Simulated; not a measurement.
All numbers below come from an electronic-structure code, DFT PBE, scalar-relativistic, plane waves, PAW. The final run on the 6-atom cell used 420 eV, a Γ-centred 6×6×6 mesh, 0.10 eV smearing and no spin polarisation.

Formation energies are uncorrected and refer to the elements' standard structures at the same level.

Question: Give a relaxed trial structure of a tetragonal metal made of In and S, with a formation energy near −0.30 eV/atom and a density near 5.27 g/cm³, in a cell of 6 atoms.

Answer: In₂S, space group I-42d (No. 122). Around In lie 2 S at 2.71 Å; S has 4 In at 2.71 Å.

```cif
data_structure
_symmetry_space_group_name_H-M 'I-42d'
_symmetry_Int_Tables_number 122
_cell_length_a 6.0458
_cell_length_b 6.0458
_cell_length_c 9.0171
_cell_angle_alpha 90.000
_cell_angle_beta 90.000
_cell_angle_gamma 90.000
_cell_volume 329.59
loop_
_atom_site_label
_atom_site_type_symbol
_atom_site_symmetry_multiplicity
_atom_site_Wyckoff_symbol
_atom_site_fract_x
_atom_site_fract_y
_atom_site_fract_z
_atom_site_occupancy
In1 In 8 d 0.32141 0.75000 0.12500 1
S1 S 4 a 0.00000 0.50000 0.25000 1
```

The volume per atom is 27.47 Å³. The density is 5.27 g/cm³, the energy over the elements is −0.30 eV/atom and the gap on the 6×6×6 mesh of the 6-atom cell is 0 eV (a metal).

The structure comes from a generated guess, relaxed at this level; another structure or a mixture of phases may lie lower. The answer needn't be unique; the calculation gave this one.

The reference form of S is held partly by dispersion forces, which this level lacks. Symmetry constrained the relaxation, so the result can be a saddle point.

Of two of the runs behind this (PBE cell relaxation; inputs of 6 atoms), the shorter needed 31 s of wall time and the longer 2.4 min, on one thread of Intel Xeon Platinum 8259CL (Skylake/Cascade Lake). Launch command: `dft run input.yaml --threads 1 --pin off --max-ram 2560MiB --backend cpu --events-out ev --progress --plain --runs-dir out`. The hosts were shared, and the program was a development build.
